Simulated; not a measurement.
SbAs, one cell by several methods

```
Sb As
1.0
     3.98664    0.00000    0.00000
    -1.99332    3.45253    0.00000
     0.00000    0.00000    3.87384
Sb As
1 1
Cartesian
  0.0000 0.0000 0.0000
  0.0000 2.3017 1.9369
```

Atom numbers follow the list: Sb1, As2.

The structure comes from a relaxation in the same program, started in the WC type. Whether it is a known phase or the ground state wasn't checked. The listed cell was then made from it by scaling, straining or moving an atom.

No spin–orbit coupling, which matters for the heavy atoms here.

All numbers are computed: DFT, PBE, PAW with the program's default frozen-core files, scalar-relativistic; DFT, PBE, all-electron PAW with datasets made for the crystal, scalar-relativistic; DFT, PBE, all-electron LAPW, scalar-relativistic.

For PAW: a Γ-centred 13×13×12 k mesh, Fermi–Dirac smearing of 0.03 eV, cutoff 420 eV, no spin polarisation. The crystal-made all-electron datasets (AE datasets) take a cutoff of 160 eV at this cell. LAPW targets a basis error of 0.5 meV/atom. The runs share mesh, smearing and spin set-up. Plane-wave (PAW) pressures include the program's estimate of the Pulay term.

Stress and pressure are positive in compression.

The change that made this cell: volume scaled by 1.06.

Spin–orbit coupling is left out, which moves gradients at and beside heavy atoms by some per cent and at worst by a factor of two.

In a metal, gradients converge slowly with the k mesh: the values move by tens of per cent from one mesh to another, at times in sign, so only the comparison on one mesh counts.

```tsv
quantity	PAW	AE datasets	LAPW
pressure (GPa)	-3.14	-3.14	-3.14
stress xx (GPa)	-2.66	-2.66	-2.65
stress zz (GPa)	-4.11	-4.11	-4.10
field gradient Vzz at Sb1 (10²¹ V/m²)	?	?	–
field gradient Vzz at As2 (10²¹ V/m²)	3.89	3.88	–
```

(1) What belongs in the row "field gradient Vzz at Sb1 (10²¹ V/m²)", column "AE datasets"?

(2) Fill in "PAW" for the row "field gradient Vzz at Sb1 (10²¹ V/m²)".

Results:

(1) 3.67.

(2) 3.77.

Cost: 3 timed runs behind this (inputs of 2 atoms) took 20 s to 1.8 min of wall time each, on one thread of Arm Neoverse N1. Launch command: `dft run input.yaml --threads 1 --pin off --max-ram 2048MiB --backend cpu --events-out ev --progress --plain --runs-dir out`. The hosts were shared with other jobs. The program was a development build.
